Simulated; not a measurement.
Here is an unrelaxed guess for As2S.

```cif
data_structure
_symmetry_space_group_name_H-M 'P 1'
_symmetry_Int_Tables_number 1
_cell_length_a 4.6810
_cell_length_b 4.6810
_cell_length_c 4.6810
_cell_angle_alpha 122.198
_cell_angle_beta 122.198
_cell_angle_gamma 86.233
_cell_volume 69.95
loop_
_atom_site_label
_atom_site_type_symbol
_atom_site_fract_x
_atom_site_fract_y
_atom_site_fract_z
_atom_site_occupancy
As1 As 0.75000 0.25000 0.50000 1
As2 As 0.25000 0.75000 0.50000 1
S1 S 0.00000 0.00000 0.00000 1
```

These are results of DFT PBE, scalar-relativistic, plane waves, PAW, not measurements. Plane waves to 420 eV, a k mesh through Γ of 6×6×6 on the computed 3-atom cell and Gaussian smearing (0.10 eV); no spin polarisation.

Formation energies are uncorrected and refer to the elements' standard structures at the same level.

Q: How far from equilibrium is it?

A: The pressure is -5.2 GPa (the mean over three directions, positive in compression), the largest force is 0.00 eV/Å (symmetry fixes the atoms), and the energy is +0.78 eV/atom against the elements. The shortest distance is 2.83 Å.

Q: Is it a good guess?

A: A rough one: relaxing gains about 0.31 eV/atom (the start's value is from the coarse mesh, so the gain is rough) in 17 ionic steps and ends at +0.47 eV/atom on the finer mesh. The symmetry stays I4/mmm (No. 139). The volume per atom shrinks by 9.2 %, from 23.3 to 21.2 Å³. The shortest distance goes from 2.83 Å (As–S) to 2.69 Å (As–As). The ratio c/a of the conventional cell changes by a factor of 1.53. Conventional cell: a = 3.801 Å, c = 8.789 Å. Around As lie 4 As at 2.69 Å and 4 S at 2.91 Å; around S lie 8 As at 2.91 Å.

The last run used an 18×18×18 mesh for its 3-atom cell and Gaussian smearing of 0.10 eV. The reference forms of As and S are held partly by dispersion forces, which this level lacks. The relaxation can't lower the symmetry of the start, and the grade says only how near the guess is to its own end. Symmetry constrained the relaxation, so the result can be a saddle point. Another cell of As2S relaxed alike, in P2_1, lies 0.40 eV/atom lower, so this cell isn't the stable form at this level.

Wall time of the runs, where recorded: PBE single point (3 atoms), 0.79 s; PBE cell relaxation (3 runs, 3 to 6 atoms), 11 s to 2.7 min each. They ran on one thread of AMD EPYC 9R45 (Zen 5). Launch command: `dft run input.yaml --threads 1 --pin off --max-ram 2560MiB --backend cpu --events-out ev --progress --plain --runs-dir out`. The times give a sense of scale, and aren't a controlled comparison. The hosts were shared, so the times are rough. The program was a development build.
